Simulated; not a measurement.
A crystal relaxed with r2SCAN has space group P4/mmm (No. 123) and a = 4.050 Å, c = 5.734 Å.

```tsv
atom	site	x	y	z
Xx	1a	0.0000	0.0000	0.0000
S	1b	0.0000	0.0000	0.5000
Pb	1d	0.5000	0.5000	0.5000
S	1c	0.5000	0.5000	0.0000
```

With r2SCAN the gap is 0.10 eV and direct, at R. With HSE06 the gap is 0.03 eV and direct, at R. (This is within a few times the smearing of 0.02 eV, so the filling near the edges can be smeared.) Meshes: r2SCAN 6×6×4, HSE06 4×4×4.

Q: Which element is Xx?
A. Ge
B. C
C. Si
D. Sn

A: A. Xx is Ge: GePbS2, ordered on the rocksalt lattice (P4/mmm) with 4 atoms a cell. Around Ge lie 6 S at 2.86–2.87 Å; around S lie 4 Pb at 2.86 Å and 2 Ge at 2.87 Å; around Pb lie 6 S at 2.86–2.87 Å; around S lie 4 Ge at 2.86 Å and 2 Pb at 2.87 Å.

Note: simulated data, non-magnetic, for a generated structure that need not be the stable one.

Spin-orbit coupling is left out; in compounds of Pb, Bi, Tl or Hg it can lower a gap by up to about 1 eV, split its edges or invert the bands.

Gaps or overlaps of about a tenth of an eV are at the limit of these meshes: between the points read a gap can be smaller or closed.

The meshes of the hybrids are coarse, so their gaps aren't converged to the digits shown.

Cost: 5 timed runs behind this (inputs of 4 atoms) took 6.5 s to 1.8 min of wall time each (median 20 s), on 2 threads of Intel Xeon Platinum 8488C (Sapphire Rapids). Of these: r2SCAN single point, 6.7 s; r2SCAN relaxation, 20 s; HSE06 single point, 1.8 min. The times give a sense of scale, and aren't a controlled comparison. The hosts were shared, and the program was a development build.
